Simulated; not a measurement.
Elements on the sites of an ideal fcc lattice, at a guessed lattice constant:

```
Rh Ir Pt Au
1.0
    -3.96002    3.96002   -3.96002
     3.96002    3.96002    3.96002
     3.96002   -3.96002   -3.96002
Rh Ir Pt Au
4 4 4 4
Direct
  0.75000 0.50000 0.75000
  0.50000 0.75000 0.75000
  0.75000 0.75000 0.50000
  0.00000 0.00000 0.00000
  0.25000 0.25000 0.50000
  0.25000 0.50000 0.25000
  0.00000 0.75000 0.25000
  0.50000 0.50000 0.00000
  0.25000 0.00000 0.75000
  0.00000 0.25000 0.75000
  0.50000 0.00000 0.50000
  0.75000 0.25000 0.00000
  0.00000 0.50000 0.50000
  0.75000 0.00000 0.25000
  0.50000 0.25000 0.25000
  0.25000 0.75000 0.00000
```

Cell and atoms were relaxed without symmetry on coarser meshes and computed once more. Level of theory: DFT PBE, scalar-relativistic, plane waves, PAW.

Cutoff 420 eV; k points 6×6×6 on the computed 16-atom cell (Γ-centred); Gaussian smearing, width 0.10 eV; no spin polarisation.

The relaxation ran on 3×3×3 k points with a smearing of 0.1 eV, from sites shaken by 0.02 Å.

Task: What does the relaxation give?

Result: A volume of 15.47 Å³/atom and no gap on the mesh. It lies 0.16 eV/atom above the elements' standard states (static lattices, no corrections for gases). The atoms leave their sites by 0.06 Å (root mean square) and 0.11 Å at most, and the cell stretches by up to 0.6 % at fixed volume.

```yaml
crystal:
  lattice:
    - [-3.97040, 3.94696, -3.94395]
    - [3.98172, 3.95185, 3.93752]
    - [3.97026, -3.94053, -3.93739]
  atoms:
    - { symbol: Rh, position: [0.74488, 0.50651, 0.76151] }
    - { symbol: Rh, position: [0.50465, 0.73655, 0.73932] }
    - { symbol: Rh, position: [0.74305, 0.74752, 0.49917] }
    - { symbol: Rh, position: [0.99611, 0.00059, 0.00230] }
    - { symbol: Ir, position: [0.25864, 0.24945, 0.50560] }
    - { symbol: Ir, position: [0.25445, 0.49649, 0.25313] }
    - { symbol: Ir, position: [0.99700, 0.75190, 0.24905] }
    - { symbol: Ir, position: [0.50719, 0.49814, 0.99715] }
    - { symbol: Pt, position: [0.24704, 0.00112, 0.74504] }
    - { symbol: Pt, position: [0.00611, 0.24676, 0.75773] }
    - { symbol: Pt, position: [0.49430, 0.99055, 0.50605] }
    - { symbol: Pt, position: [0.75835, 0.25560, 0.99622] }
    - { symbol: Au, position: [0.00304, 0.50317, 0.50301] }
    - { symbol: Au, position: [0.75187, 0.99631, 0.24896] }
    - { symbol: Au, position: [0.49947, 0.25176, 0.25301] }
    - { symbol: Au, position: [0.24695, 0.74608, 0.99911] }
```

Spin-orbit coupling is left out, which matters for the bands of heavy elements.

Cost: 2 runs of about 5.7 core-minutes in all (earlier runs that led there not counted), on AMD EPYC 9R45 (Zen 5) (shared hosts).